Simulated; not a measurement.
Molecular dynamics on a 2×2×1 supercell (16 atoms) of GaAs (NiAs type), relaxed with r2SCAN. Forces come from PBE: Langevin thermostat and barostat (NPT), 600 K, steps of 2 fs. Classical nuclei, no spin polarisation; a few dozen steps show the first response, not equilibrium. The structure comes from a prototype and may be hypothetical.

```yaml
crystal:
  lattice:
    - [7.4643360432, 0.0, 0.0]
    - [-3.7321680216, 6.4643046358, 0.0]
    - [0.0, 0.0, 6.3327909773]
  atoms:
    - { symbol: Ga, position: [0.0, 0.0, 0.0] }
    - { symbol: Ga, position: [0.0, 0.0, 0.5] }
    - { symbol: As, position: [0.1666666667, 0.3333333333, 0.25] }
    - { symbol: As, position: [0.3333333333, 0.1666666667, 0.75] }
    - { symbol: Ga, position: [0.0, 0.5, 0.0] }
    - { symbol: Ga, position: [0.0, 0.5, 0.5] }
    - { symbol: As, position: [0.1666666667, 0.8333333333, 0.25] }
    - { symbol: As, position: [0.3333333333, 0.6666666667, 0.75] }
    - { symbol: Ga, position: [0.5, 0.0, 0.0] }
    - { symbol: Ga, position: [0.5, 0.0, 0.5] }
    - { symbol: As, position: [0.6666666667, 0.3333333333, 0.25] }
    - { symbol: As, position: [0.8333333333, 0.1666666667, 0.75] }
    - { symbol: Ga, position: [0.5, 0.5, 0.0] }
    - { symbol: Ga, position: [0.5, 0.5, 0.5] }
    - { symbol: As, position: [0.6666666667, 0.8333333333, 0.25] }
    - { symbol: As, position: [0.8333333333, 0.6666666667, 0.75] }
kpoints:
  mp_grid: { grid: [3, 3, 3] }
hamiltonian:
  xc: pbe
scf:
  occupations: { method: fermi_dirac, width: 0.052 }
md:
  ensemble: npt_langevin
  temperature: 600
  timestep: 2.0
  n_steps: 40
  initial_velocities: maxwell_boltzmann
  seed: 6362
```

Command: `dft run input.yaml --threads 4 --pin off --max-ram 3686MiB --backend cpu --events-out ev --progress --plain --runs-dir out`. It ended after 7.6 min on 4 threads of Arm Neoverse V2, with other jobs on the host, load about 0.9 per core; peak host memory 1.7 GiB.

| step | t (fs) | T (K) | free energy F from step 0 (meV/atom) | kinetic energy (meV/atom) | pressure (GPa) | volume (Å³/atom) | largest force (eV/Å) |
| --- | --- | --- | --- | --- | --- | --- | --- |
| 0 | 0 | 562 | 0.0 | 72.7 | 3.50 | 19.10 | 0.00 |
| 1 | 2 | 550 | 0.2 | 71.1 | 3.50 | 19.10 | 0.09 |
| 2 | 4 | 525 | 0.5 | 67.9 | 3.47 | 19.10 | 0.17 |
| 3 | 6 | 523 | 1.0 | 67.6 | 3.43 | 19.12 | 0.25 |
| 4 | 8 | 513 | 1.7 | 66.3 | 3.40 | 19.13 | 0.32 |
| 5 | 10 | 477 | 2.6 | 61.7 | 3.35 | 19.14 | 0.39 |
| 6 | 12 | 493 | 3.5 | 63.8 | 3.30 | 19.17 | 0.45 |
| 7 | 14 | 506 | 4.6 | 65.4 | 3.26 | 19.19 | 0.50 |
| 8 | 16 | 506 | 5.8 | 65.4 | 3.19 | 19.22 | 0.56 |
| 9 | 18 | 505 | 7.0 | 65.3 | 3.10 | 19.25 | 0.60 |
| 10 | 20 | 500 | 8.2 | 64.6 | 2.99 | 19.29 | 0.64 |
| 11 | 22 | 541 | 9.5 | 70.0 | 2.92 | 19.33 | 0.66 |
| 12 | 24 | 553 | 11.0 | 71.5 | 2.85 | 19.36 | 0.69 |
| 13 | 26 | 551 | 12.6 | 71.2 | 2.77 | 19.40 | 0.70 |
| 14 | 28 | 522 | 14.2 | 67.4 | 2.66 | 19.44 | 0.71 |
| 15 | 30 | 498 | 15.6 | 64.4 | 2.53 | 19.48 | 0.72 |
| 16 | 32 | 457 | 16.9 | 59.1 | 2.36 | 19.53 | 0.72 |
| 17 | 34 | 426 | 18.1 | 55.0 | 2.18 | 19.59 | 0.73 |
| 18 | 36 | 385 | 19.2 | 49.8 | 2.00 | 19.64 | 0.75 |
| 19 | 38 | 341 | 20.2 | 44.0 | 1.81 | 19.69 | 0.76 |
| 20 | 40 | 342 | 21.3 | 44.1 | 1.65 | 19.75 | 0.77 |
| 21 | 42 | 354 | 22.6 | 45.8 | 1.50 | 19.81 | 0.79 |
| 22 | 44 | 371 | 24.0 | 47.9 | 1.36 | 19.86 | 0.82 |
| 23 | 46 | 346 | 25.3 | 44.7 | 1.18 | 19.93 | 0.84 |
| 24 | 48 | 311 | 26.7 | 40.2 | 0.97 | 19.99 | 0.85 |
| 25 | 50 | 311 | 28.0 | 40.2 | 0.79 | 20.06 | 0.84 |

The temperature goes from 562 K to 311 K in 50 fs. The thermostat hasn't had time to restore it. The atoms start on their lattice sites with kinetic energy alone, so much of it first passes into potential energy. The job's limit cut the run after 25 of 40 steps.

Positions (Å) and forces (eV/Å) at step 25:
```
cell (Å): 7.588 0.000 0.000; -3.794 6.571 0.000; 0.000 0.000 6.437
Ga   0.038   0.127  -0.145    -0.089  -0.065   0.322
Ga   0.154  -0.002   3.167    -0.260   0.225   0.284
As  -0.217   2.117   1.760     0.607   0.305  -0.294
As   1.996   1.128   4.909    -0.061   0.151  -0.237
Ga  -1.915   3.215   0.000    -0.051   0.081  -0.276
Ga  -1.949   3.385   3.188    -0.049  -0.033   0.196
As  -1.967   5.531   1.652     0.460  -0.300  -0.640
As   0.080   4.340   4.846    -0.356  -0.127   0.278
Ga   3.998  -0.020  -0.147    -0.280  -0.223   0.444
Ga   3.754  -0.064   3.087     0.074  -0.541   0.336
As   3.798   2.012   1.728     0.053   0.730  -0.369
As   5.671   0.946   4.686     0.285   0.581   0.093
Ga   1.997   3.171   0.168    -0.199   0.299  -0.019
Ga   1.938   3.341   3.284    -0.014  -0.418   0.159
As   1.996   5.415   1.799    -0.183  -0.075  -0.784
As   3.835   4.493   4.788     0.064  -0.590   0.507
```
